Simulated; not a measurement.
## Au, omega (AlB2-type): geometry optimisation

Computed with DFT, r2SCAN, plane waves (500 eV) with PAW, scalar-relativistic. The PAW files were generated under PBE, with cores re-solved for the functional.

k-point mesh 8×8×11, Fermi-Dirac smearing 0.1 eV, no spin polarisation. Cell and atoms relax.

Starting structure:

```
Au
1.0
     4.57611    0.00000    0.00000
    -2.28805    3.96302    0.00000
     0.00000    0.00000    2.80515
Au
3
Direct
  0.00000 0.00000 0.00000
  0.33333 0.66667 0.50000
  0.66667 0.33333 0.50000
```

Q: What cell does the relaxation end in?

A: P6/mmm with a = 4.703 Å, c = 2.806 Å (c/a = 0.597); 17.92 Å³ per atom against 16.96 at the start (5.7 %).

Q: How much energy does the relaxation gain?

A: 31.9 meV per atom.

Path of the relaxation (the plane waves are chosen anew near the end, which can shift the energy a little):

```csv
step,E − E(final) (meV/atom),V (Å³/atom),P (GPa),max force (eV/Å)
0,31.94,16.957,9.68,0.000
1,1.30,17.908,0.10,0.000
2,0.76,17.927,-0.08,0.000
3,0.58,17.918,-0.01,0.000
4,0.00,17.918,0.01,0.000
```

The r2SCAN relaxation behind this (3 atoms in its input) took 78 s (wall time) on one thread of Intel Xeon Platinum 8259CL (Skylake/Cascade Lake). Launch command: `dft run input.yaml --threads 1 --pin off --max-ram 3584MiB --backend cpu --events-out ev --progress --plain --runs-dir out`. The host was shared, and the program was a development build.
